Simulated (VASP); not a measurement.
BiW: relaxation of cell and atoms with PBE

BiW:

```xyz
2
Lattice="0.0000 2.8600 2.8600 2.8600 0.0000 2.8600 2.8600 2.8600 0.0000" Properties=species:S:1:pos:R:3 pbc="T T T"
Bi    2.8600    2.8600    2.8600
W     0.0000    0.0000    0.0000
```

The cell comes from a database or a generator and needn't be the stable form of this composition.

```json
{"Program": "VASP 6.6.1", "Task": "relaxation of cell and atoms", "Functional": "PBE", "Potentials or basis": "VASP PAW PBE potentials, release 64 (Bi_d, W_sv)", "Cutoff": "600 eV", "k mesh": "12 × 12 × 12", "Occupations": "gaussian, width 0.1 eV", "Spin": "no spin polarisation", "Dipole correction": "no", "Further INCAR settings": "ALGO = Fast; EDIFF = 1e-06; IBRION = 2; EDIFFG = -0.005; NSW = 100; ISIF = 3"}
```

```yaml
Relaxed_volume: 23.40 Å³/atom
Relaxed_cell: a = 4.045 Å, b = 4.045 Å, c = 4.045 Å, α = 60.00°, β = 60.00°, γ = 60.00°
Space_group_after_relaxing_to_0.05_Å: Fm-3m (No. 225)
Energy_gained_by_relaxing: 0.0 meV/atom
Ionic_steps: 3
Pressure_after_relaxing: 0.0 GPa
Band_gap_on_the_k_mesh: none (metal or under the smearing width)
```

Final structure:
```
CELL_PARAMETERS angstrom
0.00000 2.86045 2.86045
2.86045 0.00000 2.86045
2.86045 2.86045 0.00000
ATOMIC_POSITIONS crystal
Bi 0.50000 0.50000 0.50000
W 0.00000 0.00000 0.00000
```

Levels at points of the mesh, in eV from the Fermi level:
```csv
k point,band 13,band 14,band 15,band 16,band 17,band 18
"(0.00, 0.00, 0.00)",-1.19,-0.61,-0.61,1.07,1.07,1.07
"(0.50, 0.00, 0.00)",-3.50,-0.03,-0.03,0.16,3.26,6.02
"(0.50, 0.50, 0.00)",-1.51,-1.51,0.00,0.21,0.55,0.55
```

It took 74 s on 1 thread of AMD EPYC 9R45 96-Core Processor (Zen 5) (shared host), peak memory 0.22 GiB.

Caveat: spin-orbit coupling is left out, which moves the levels of the heavy elements.
